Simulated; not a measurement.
What a trial cell of K2W relaxes into

Method: DFT PBE, scalar-relativistic, plane waves, PAW. Cutoff 420 eV, Γ-centred k mesh, Gaussian smearing, no spin polarisation in the final step.

K2W was placed on the sites of a reported Th2Ag cell (I4/mcm, No. 140), with W in place of Ag, K in place of Th, at a guessed volume.

```yaml
crystal:
  lattice:
    - [-3.92819, 3.92819, 3.02415]
    - [3.92819, -3.92819, 3.02415]
    - [3.92819, 3.92819, -3.02415]
  atoms:
    - { symbol: K, position: [0.15850, 0.65850, 0.81700] }
    - { symbol: K, position: [0.65850, 0.84150, 0.50000] }
    - { symbol: K, position: [0.84150, 0.34150, 0.18300] }
    - { symbol: K, position: [0.34150, 0.15850, 0.50000] }
    - { symbol: W, position: [0.75000, 0.75000, 0.00000] }
    - { symbol: W, position: [0.25000, 0.25000, 0.00000] }
```

Cell and atoms relax at zero pressure; the relaxation can't lower the symmetry of the start.

Formation energies are uncorrected and refer to the elements' standard structures at the same level.

(1) Describe the relaxed structure.

(2) What are its volume, energy, density and gap?

## Answers

(1) It keeps I4/mcm (No. 140), but not the shape of the type it started on. Conventional cell: a = 9.754 Å, c = 4.751 Å. K is coordinated by 2 K at 3.39 Å and 4 W at 3.84 Å (next K at 3.96 Å); W is coordinated by 2 W at 2.38 Å.

Space group I4/mcm (No. 140). a = 9.754 Å, b = 9.754 Å, c = 4.751 Å, α = 90.00°, β = 90.00°, γ = 90.00°
```json
{"atom": "K", "site": "8h", "symmetry": "m.2m", "x": "0.1623", "y": "0.6623", "z": "0.5000"}
{"atom": "W", "site": "4a", "symmetry": "422", "x": "0.0000", "y": "0.0000", "z": "0.7500"}
```

(2) The volume per atom is 37.67 Å³, the density is 3.85 g/cm³ and the energy over the elements is 1.29 eV/atom. The gap on the 10×10×10 mesh is 0 eV (a metal).

The final run used a 10×10×10 mesh on its 6-atom cell and 0.10 eV smearing. For metals, differences of a few meV/atom aren't resolved. Spin–orbit coupling is left out. A structure relaxed within its symmetry needn't be a true minimum.

Cost: 3 runs of about 5.5 core-minutes in all, on AMD EPYC 7B13 (Zen 3) (shared hosts).